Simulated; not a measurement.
Relaxing Be3Mo

Theory: DFT PBE, scalar-relativistic, plane waves, PAW. Cutoff 420 eV, Γ-centred k mesh, Gaussian smearing, no spin polarisation in the final step.

The start puts Be3Mo on the BiF3 (D0_3) structure type (Fm-3m, No. 225), with Mo in place of Bi, Be in place of F, at a guessed volume.

```xyz
4
Lattice="0.0000 2.7766 2.7766 2.7766 0.0000 2.7766 2.7766 2.7766 0.0000" Properties=species:S:1:pos:R:3 pbc="T T T"
Be    2.7766    2.7766    2.7766
Be    1.3883    1.3883    1.3883
Be    4.1649    4.1649    4.1649
Mo    0.0000    0.0000    0.0000
```

Steps on the 6×6×6 mesh (4 atoms). 4 of 4 steps are shown, and the free energy counts from the last. Trial steps that were taken back and renewals of the plane-wave basis can be among the rows.

```tsv
step	ΔF (meV/atom)	V (Å³/atom)	P (GPa)
1	12.6	10.70	-7.12
2	0.2	10.08	1.20
3	-0.1	10.17	-0.09
4	0.0	10.17	-0.09
```

A final relaxation ran on a 14×14×14 mesh. The relaxed crystal, Fm-3m (No. 225):

```
Be Mo
1.0
     0.00000    2.72720    2.72720
     2.72720    0.00000    2.72720
     2.72720    2.72720    0.00000
Be Mo
3 1
Cartesian
  2.7272 2.7272 2.7272
  1.3636 1.3636 1.3636
  4.0908 4.0908 4.0908
  0.0000 0.0000 0.0000
```

For Be3Mo, the volume per atom is 10.14 Å³ and the density is 5.03 g/cm³. The energy over the elements is 0.21 eV/atom. The gap on the 14×14×14 mesh is 0 eV (a metal).

The zero of energy is the elements' standard structures at the same level; no fitted shifts are applied.

The final run used a 14×14×14 mesh on its 4-atom cell and 0.10 eV smearing. The k mesh leaves about 4 meV/atom of noise in metals.

Symmetry constrained the relaxation, so the result can be a saddle point.

Cost: 3 runs of about 0.26 core-minutes in all, on Arm Neoverse V1 (shared hosts).